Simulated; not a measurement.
**SnS2: how well frozen cores do**

Does the method matter for SnS2? The same cell, functional and mesh are run with all-electron LAPW, frozen-core PAW and datasets made for this crystal. The cell is first relaxed from a guess with PAW; it needn't be the stable phase of this composition.

Program: an electronic-structure code. Level of theory: DFT PBE, scalar-relativistic. These are calculated values, not measurements.

1 further run of the same task is left out (it didn't finish).

### Step 1. Starting point

The structure is cubic, space group Fm-3m (No. 225). Conventional cell: a = 5.733 Å, b = 5.733 Å, c = 5.733 Å, α = 90.00°, β = 90.00°, γ = 90.00°. Sn (site symmetry m-3m) is surrounded by 8 S at 2.48 Å. S (site symmetry -43m) has 4 Sn at 2.48 Å as nearest neighbours.

Structure file:

```
Sn S
1.0
     0.00000    2.86652    2.86652
     2.86652    0.00000    2.86652
     2.86652    2.86652    0.00000
Sn S
1 2
Direct
  0.00000 0.00000 0.00000
  0.25000 0.25000 0.25000
  0.75000 0.75000 0.75000
```

Atoms are numbered in the order of the input: Sn1, S2, S3.

### Step 2. Cell and atoms relaxed first

input.yaml

```yaml
crystal:
  lattice:
    - [0.0, 2.8665176312, 2.8665176312]
    - [2.8665176312, 0.0, 2.8665176312]
    - [2.8665176312, 2.8665176312, 0.0]
  atoms:
    - { symbol: Sn, position: [0.0, 0.0, 0.0] }
    - { symbol: S, position: [0.25, 0.25, 0.25] }
    - { symbol: S, position: [0.75, 0.75, 0.75] }
kpoints:
  mp_grid: { grid: [10, 10, 10] }
scf:
  occupations: { method: fermi_dirac, width: 0.05 }
hamiltonian:
  xc: pbe
  pseudopotentials: { kind: paw }
output:
  forces: true
  stress: true
  write_density: true
  write_potential: true
  elf: true
  volumetric_format: npy
relax:
  f_tol: 0.005
  max_steps: 80
  cell: {}
```

The run is started by

```bash
> dft run input.yaml --threads 1 --pin off --max-ram 3072MiB --backend cpu --events-out ev --progress --plain --runs-dir out
```

After this run come: All-electron LAPW; Frozen-core PAW; Datasets made for this crystal.

Before running it: what results should come out? Wanted: pressure; gap; Bader charges; highest ELF.

**Answer**, as computed:

| quantity | value |
| --- | --- |
| pressure | LAPW 0.01, PAW 0.02, crystal datasets 0.02 GPa |
| gap (LAPW) | none |
| Bader charges (PAW) | Sn1 +1.36, S2 -0.68 e |
| highest ELF (PAW) | 0.89, 0.84 Å from S |

**Reading.** The pressure is within half a GPa of zero, so the volume is close to equilibrium at this level. Bands cross the Fermi level: the crystal is a metal at this level. S 3p carries the largest share, 86 %, of the projected states within 0.3 eV of the Fermi level. The projection holds only the free atom's occupied shells (Sn 5s, Sn 5p, S 3s, S 3p in this range). PAW lies less than 0.01 GPa from LAPW in pressure.

Timing: 4 timed runs behind this (inputs of 3 atoms) took 11 to 23 s of wall time each, on one thread (processor not recorded). The program was a development build.
